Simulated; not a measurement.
Computed with DFT PBE, scalar-relativistic, plane waves, PAW. All cells share a 420 eV cutoff and Γ-centred k meshes spaced at most about 0.3 Å⁻¹ (about 0.25 or finer for metals, 2π included). Collinear spin in cells that started with moments and kept them past the coarse steps, no spin elsewhere.

Temperature and zero-point effects are left out. All come from trial cells, and lower structures may exist.

Question: Which of these relaxed structures of TiSi3W is the lowest in energy?
A. Space group P6/mmm (No. 191), hexagonal, a = 4.967 Å, c = 4.668 Å. Around Ti lie 2 W at 2.33 Å and 6 Si at 2.48 Å; around Si lie 2 Ti at 2.48 Å and 4 Si at 2.48 Å; W is surrounded by 2 Ti at 2.33 Å and 12 Si at 3.41 Å.
B. Space group P6/mmm (No. 191), hexagonal, a = 4.954 Å, c = 5.197 Å. Around Ti lie 2 W at 2.60 Å; around Si lie 4 Si at 2.48 Å and 2 W at 2.48 Å; W is surrounded by 6 Si at 2.48 Å and 2 Ti at 2.60 Å.
C. Space group Pm-3m (No. 221), cubic, a = 4.503 Å. Ti is surrounded by 6 Si at 2.25 Å; around Si lie 2 Ti at 2.25 Å, 4 W at 3.18 Å and 8 Si at 3.18 Å; around W lie 12 Si at 3.18 Å.
D. Space group Pm-3m (No. 221), cubic, a = 4.713 Å. Ti is surrounded by 12 Si at 3.33 Å; around Si lie 2 W at 2.36 Å, 4 Ti at 3.33 Å and 8 Si at 3.33 Å; around W lie 6 Si at 2.36 Å.

Answer: B. It has space group P6/mmm (No. 191); the next, D, with the antiperovskite type, space group Pm-3m (No. 221), lies 85 meV/atom higher. Largest moments: B 1.3 μB, D 1.8 μB, A no spin, C no spin. Counting Si atoms around Ti and W (those within 1.25 times the shortest such distance or 1.15 times the sum of covalent radii; the shortest distance is added where it is long for a bond), the lowest has Ti 12 from 3.6 Å, W 6 and the next has Ti 12 from 3.3 Å, W 6. The lowest holds Si–Si nets (shortest 2.48 Å); in the next the shortest Si–Si distance is 3.33 Å. Even the lowest lies +0.72 eV/atom against the elements.

Spin–orbit coupling, which can matter for W, is left out. Another magnetic order may lie lower. Cells relaxed within their symmetry can be saddle points. Some types were kept out of the candidates beforehand, so the set may lack a known form.

Run times: 4 of the runs behind this (PBE cell relaxation; inputs of 5 atoms) took 21 s to 4 min of wall time each, on one thread of Arm Neoverse V1. Launch command: `dft run input.yaml --threads 1 --pin off --max-ram 2560MiB --backend cpu --events-out ev --progress --plain --runs-dir out`. The hosts were shared, and the program was a development build.
